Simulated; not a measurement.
Method: DFT PBE, scalar-relativistic, plane waves, PAW. Cutoff 420 eV, Γ-centred meshes of about 0.25 Å⁻¹ or finer for metals and 0.3 Å⁻¹ for insulators (2π included), Gaussian smearing. No spin polarisation.

Relaxed structures of SiBi2Te5, with energies over the first row. Coordination counts Te atoms around Bi and Si (those within 1.25 times the shortest such distance or 1.15 times the sum of covalent radii, 1.27 where that leaves under three; a plus sign parts nearer from farther groups).

```tsv
#	form	sites	V (Å³/atom)	coordination	ΔE (meV/atom)
1	I4mm	Si 2a; Bi 4b; Te 8c, 2a	34.1	Si 5, Bi 4	0
2	P4mm	Si 1a; Bi 2c; Te 4d, 1a	47.1	Si 1+4, Bi 4	19
```

A further structure, relaxed alike:

```cif
data_structure
_symmetry_space_group_name_H-M 'P 1'
_symmetry_Int_Tables_number 1
_cell_length_a 6.0822
_cell_length_b 6.0822
_cell_length_c 8.5260
_cell_angle_alpha 90.000
_cell_angle_beta 90.000
_cell_angle_gamma 97.070
_cell_volume 313.01
loop_
_atom_site_label
_atom_site_type_symbol
_atom_site_fract_x
_atom_site_fract_y
_atom_site_fract_z
_atom_site_occupancy
Si1 Si 0.00000 0.00000 0.00000 1
Bi1 Bi 0.67622 0.32378 0.00000 1
Bi2 Bi 0.32378 0.67622 0.00000 1
Te1 Te 0.74838 0.74838 0.22726 1
Te2 Te 0.25162 0.25162 0.22726 1
Te3 Te 0.25162 0.25162 0.77275 1
Te4 Te 0.74838 0.74838 0.77275 1
Te5 Te 0.50000 0.50000 0.50000 1
```

Task: Where does it fall in the ranking, and at what energy?

Result: It is the highest, 122 meV/atom above row 1, with space group Cmmm (No. 65) and 39.1 Å³/atom. The shortest distance is 2.80 Å (Si–Te) in this cell and 2.63 Å (Si–Te) in row 1. Around Si lie 4 Te at 2.80 Å and 2 Bi at 2.95 Å; Bi is surrounded by 1 Si at 2.95 Å, 1 Bi at 3.21 Å and 4 Te at 3.22 Å; Te on a site of symmetry m has 1 Si at 2.80 Å, 1 Te at 3.07 Å and 2 Bi at 3.22 Å; Te on a site of symmetry mmm is surrounded by 4 Te at 3.07 Å.

Even the lowest cell shown lies +0.07 eV/atom against the elements' standard structures at this level. For metals, differences of a few meV/atom aren't resolved. Weakly bound directions are ill-defined at this level, which has no dispersion term (P4mm), and this can change margins and order among such cells. These runs have no spin–orbit coupling, which can matter for Bi and Te. Cells relaxed within their symmetry can be saddle points. Some types were kept out of the candidates beforehand, so the set may lack a known form.

Time and hardware: 3 of the runs behind this (PBE cell relaxation; inputs of 8 atoms) took 2.7 to 5.4 min of wall time each, on one thread of AMD EPYC 7R43 (Zen 3). Launch command: `dft run input.yaml --threads 1 --pin off --max-ram 2560MiB --backend cpu --events-out ev --progress --plain --runs-dir out`. The hosts were shared, so the times are rough. The program was a development build.
